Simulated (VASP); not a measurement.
ZrS2:

```
CELL_PARAMETERS angstrom
3.53011 0.00000 0.00000
-1.76505 3.05716 0.00000
0.00000 0.00000 6.54534
ATOMIC_POSITIONS crystal
Zr 0.00000 0.00000 0.50000
S 0.33333 0.66667 0.25912
S 0.33333 0.66667 0.74088
```

The cell was built by a generator and needn't be a form met in nature.

| Quantity | Value |
| --- | --- |
| Program | VASP 6.6.1 |
| Task | single point |
| Functional | PBE |
| Potentials or basis | VASP PAW PBE potentials, release 64 (Zr_sv, S) |
| Cutoff | 520 eV |
| k mesh | 9 × 9 × 4 |
| Occupations | fermi-dirac, width 0.05 eV |
| Spin | no spin polarisation |

On this cell: pressure 2.3 GPa; largest force 0.010 eV/Å; band gap on the k mesh 0.24 eV, indirect (least direct gap 0.61 eV).

The same run follows on a disturbed copy (atoms moved at random, drawn with an rms of 0.05 Å):

```xyz
3
Lattice="3.5301 0.0000 0.0000 -1.7651 3.0572 0.0000 0.0000 0.0000 6.5453" Properties=species:S:1:pos:R:3 pbc="T T T"
Zr    0.0057   -0.0577    3.3175
S    -0.0216    2.0934    1.7213
S     0.0075    2.0584    4.8795
```

Q: What does the disturbed cell give?

A: The energy moves by +13.9 meV/atom; pressure 2.5 GPa; largest force 0.822 eV/Å; band gap on the k mesh 0.18 eV, indirect (least direct gap 0.47 eV).

Forces on the atoms (eV/Å):
```
Zr  -0.128  0.785 -0.207
S    0.082 -0.368  0.081
S    0.045 -0.417  0.127
```

Stress tensor (GPa, compression positive):
```
 3.64 -0.12 -0.18
-0.12  1.32 -0.10
-0.18 -0.10  2.43
```

Caveats: an odd mesh through Γ misses points on the zone boundary, where band edges often lie; this functional lacks dispersion, which binds the layers, so the pressure and a relaxed spacing across them are unreliable (some runs).

Time and hardware: of two timed runs behind this (PBE single point; inputs of 3 atoms), the shorter took 74 s of wall time and the longer 3.1 min, on one MPI rank of Intel Xeon Platinum 8488C (Sapphire Rapids). Launch command: `mpirun -np 1 vasp_std > vasp.out`. The hosts were shared with other jobs.
